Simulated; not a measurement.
System: LuN (rock salt type), 2 atoms in the cell.

```
Lu N
1.0
     0.00000    2.38000    2.38000
     2.38000    0.00000    2.38000
     2.38000    2.38000    0.00000
Lu N
1 1
Direct
  0.00000 0.00000 0.00000
  0.50000 0.50000 0.50000
```

Code and potentials: built-in PAW hard set, 700 eV. Settings: k-mesh 6×6×6 Γ-centred; Fermi–Dirac smearing of 0.02 eV; no spin polarisation; no spin–orbit coupling.

Plain PBE gives:

```
Pressure        : 0.04 GPa
Gap on the mesh : none (bands overlap)
```

Question: What changes under r²SCAN?

Answer: The pressure decreases by 2.43 GPa to -2.39 GPa; gap on the mesh: 0.25 eV.

The stress includes the program's correction for the finite plane-wave basis.

A gap read on the mesh is an upper bound of this method's gap, since the mesh can miss a band edge. The k-mesh is modest, so these values aren't fully converged in k. Spin–orbit coupling is left out; with heavy elements it can shift the gap and split levels by tenths of an eV. Potentials made with PBE were used with another functional (at least in: built-in PAW hard set, 700 eV (r²SCAN)). The real crystal is a semiconductor; semilocal functionals such as PBE can close its gap, a known failure.
